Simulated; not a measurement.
Cr started on a K site in cubic perovskite KTaO3, 40 atoms, charge +1

All numbers below come from an electronic-structure code, DFT, PBEsol, PAW, plane waves.

Command:

```sh
dft run in.yaml --threads 7 --pin off --max-ram 13300MiB --runs-dir r --events-out ev --progress --plain
```

The input less its lattice and atoms (starting moments on atoms near the defect: 4 μB in all):

```yaml
crystal:
  symmetry: { detect: false }
kpoints:
  mp_grid: { grid: [1, 1, 1], shift: [0.25, 0.25, 0.25] }
hamiltonian:
  xc: pbesol
total_charge: 1
magnetization:
  spin_polarized: true
scf:
  occupations: { method: fermi_dirac, width: 0.01 }
relax:
  f_tol: 0.03
  max_steps: 80
  escape_saddle: false
  adjacent_minimum: "off"
output:
  forces: true
  eigenvalues: true
  populations: true
  charged_corrections: { epsilon: 200 }
```

Start:

```
K Cr Ta O
1.0
     7.97088    0.00000    0.00000
     0.00000    7.97088    0.00000
     0.00000    0.00000    7.97088
K Cr Ta O
7 1 8 24
Direct
  0.00113 0.00124 0.99790
  0.99724 0.00451 0.50039
  0.99946 0.49724 0.99716
  0.99969 0.50206 0.49845
  0.49501 0.00221 0.99726
  0.50179 0.00243 0.49766
  0.50495 0.49947 0.00241
  0.50236 0.50375 0.49775
  0.25172 0.24911 0.25241
  0.25325 0.25077 0.75040
  0.24861 0.75162 0.25399
  0.25299 0.74882 0.75146
  0.74877 0.24998 0.24788
  0.75058 0.24589 0.74745
  0.74709 0.75150 0.25109
  0.75084 0.75220 0.75103
  0.24686 0.24694 0.99802
  0.24937 0.25019 0.49974
  0.25189 0.75318 0.99509
  0.25150 0.75275 0.49604
  0.75132 0.25135 0.99530
  0.74906 0.24904 0.50089
  0.75236 0.75247 0.99804
  0.75160 0.74516 0.49499
  0.00152 0.25079 0.25328
  0.00632 0.24736 0.74910
  0.00107 0.75043 0.24704
  0.99713 0.75100 0.74775
  0.49821 0.25075 0.24671
  0.50156 0.25064 0.74830
  0.49966 0.74577 0.24923
  0.49716 0.75075 0.74918
  0.25017 0.00091 0.25114
  0.25004 0.00068 0.75019
  0.24788 0.50426 0.25388
  0.24932 0.50308 0.75047
  0.74973 0.99666 0.24839
  0.75185 0.99777 0.74866
  0.75080 0.50020 0.24767
  0.74619 0.50169 0.75327
```

Steps:

| step | energy less the first (eV) | largest force component (eV/Å) |
| --- | --- | --- |
| start | 0.000 | 1.063 |
| 1 | -0.413 | 0.447 |
| 2 | -0.555 | 0.382 |
| 3 | -0.762 | 0.638 |
| 4 | -1.037 | 1.042 |
| 5 | -1.220 | 0.799 |
| 6 | -1.295 | 0.501 |
| 7 | -1.378 | 0.624 |
| 8 | -1.420 | 0.703 |
| 9 | -1.526 | 0.526 |
| 10 | -1.746 | 0.655 |
| 11 | -1.990 | 0.435 |
| 12 | -2.051 | 0.784 |
| 13 | -2.108 | 0.300 |
| 14 | -2.123 | 0.069 |
| 15 | -2.125 | 0.043 |
| 16 | -2.126 | 0.024 |

A structure on the way, about -0.55 eV from the start:

```
K Cr Ta O
1.0
     7.97088    0.00000    0.00000
     0.00000    7.97088    0.00000
     0.00000    0.00000    7.97088
K Cr Ta O
7 1 8 24
Direct
  0.00102 0.00107 0.99979
  0.99981 0.00074 0.49981
  0.99961 0.49928 0.00004
  0.00018 0.49885 0.49979
  0.49948 0.00107 0.00028
  0.49910 0.00128 0.50042
  0.49974 0.49899 0.99976
  0.51451 0.51697 0.50436
  0.25209 0.24906 0.25139
  0.24830 0.24945 0.75097
  0.24854 0.74928 0.25436
  0.25262 0.74871 0.75342
  0.75132 0.25154 0.24763
  0.74727 0.24852 0.74722
  0.74809 0.75181 0.25039
  0.75263 0.75021 0.75102
  0.25078 0.25248 0.99938
  0.25722 0.25633 0.49908
  0.25160 0.74841 0.99792
  0.25582 0.74650 0.49860
  0.74928 0.25054 0.99741
  0.74398 0.25532 0.49865
  0.74753 0.74873 0.99733
  0.74066 0.74115 0.49682
  0.00112 0.25140 0.25090
  0.99916 0.25237 0.74612
  0.00085 0.74884 0.24973
  0.99825 0.74796 0.74578
  0.50126 0.25557 0.25320
  0.49850 0.25435 0.74486
  0.50043 0.74442 0.25382
  0.49924 0.74400 0.73978
  0.25287 0.00038 0.25143
  0.25073 0.00008 0.74702
  0.25941 0.50102 0.25798
  0.25537 0.50111 0.74372
  0.74844 0.99973 0.25005
  0.74730 0.99919 0.74573
  0.74546 0.49948 0.25275
  0.73848 0.50048 0.73839
```

End:

```xyz
40
Lattice="7.9709 0.0000 0.0000 0.0000 7.9709 0.0000 0.0000 0.0000 7.9709" Properties=species:S:1:pos:R:3 pbc="T T T"
K     0.0619    0.0088    7.9705
K     0.0371    0.0095    3.9862
K     0.0375    3.9968    7.9706
K     0.2161    3.9937    3.9870
K     3.8983    0.0093    7.9703
K     3.9291    0.0153    3.9873
K     3.9299    3.9984    0.0030
Cr    5.2742    3.9886    3.9767
Ta    2.0302    2.0271    2.0191
Ta    2.0261    2.0286    5.9885
Ta    2.0275    5.9961    2.0207
Ta    2.0247    5.9975    5.9892
Ta    5.9841    1.9615    1.9498
Ta    5.9804    1.9656    6.0156
Ta    5.9819    6.0269    1.9543
Ta    5.9798    6.0299    6.0182
O     1.9195    1.9862    7.9513
O     1.9622    1.9677    3.9684
O     1.9185    5.9715    7.9547
O     1.9684    5.9875    3.9712
O     5.9633    2.0226    7.9594
O     5.8193    2.0826    3.9696
O     5.9608    5.9573    7.9653
O     5.8221    5.8935    3.9797
O     7.8964    2.0159    2.0073
O     7.8940    2.0241    5.9280
O     7.8946    5.9380    2.0147
O     7.8940    5.9406    5.9316
O     3.9517    1.9299    1.9188
O     3.9538    1.9346    6.0099
O     3.9545    6.0192    1.9260
O     3.9543    6.0239    6.0138
O     1.9200    7.9606    1.9776
O     1.9184    7.9644    5.9622
O     1.9619    3.9775    1.9592
O     1.9681    3.9805    5.9799
O     5.9625    7.9706    2.0119
O     5.9619    0.0055    5.9464
O     5.8215    3.9810    2.0714
O     5.8211    3.9909    5.8822
```

The run converged.

Time: 120 s of wall time on 7 threads of a Neoverse-V2 processor, on a host shared with other runs; peak host memory 1.6 GiB.

(1) How much energy did the relaxation gain, and which atom moved most?

The moment started at 4 μB and ended at 4.0 μB; no other spin state is shown. The one k point has no symmetry partners, which can distort the end along one axis.

## Answers

(1) 2.13 eV in 16 steps, from a start with small random displacements (the gain also holds any tilting of the ideal host); atom 8 (Cr) moved 1.27 Å, the median atom 0.07 Å (drift of the whole cell removed).
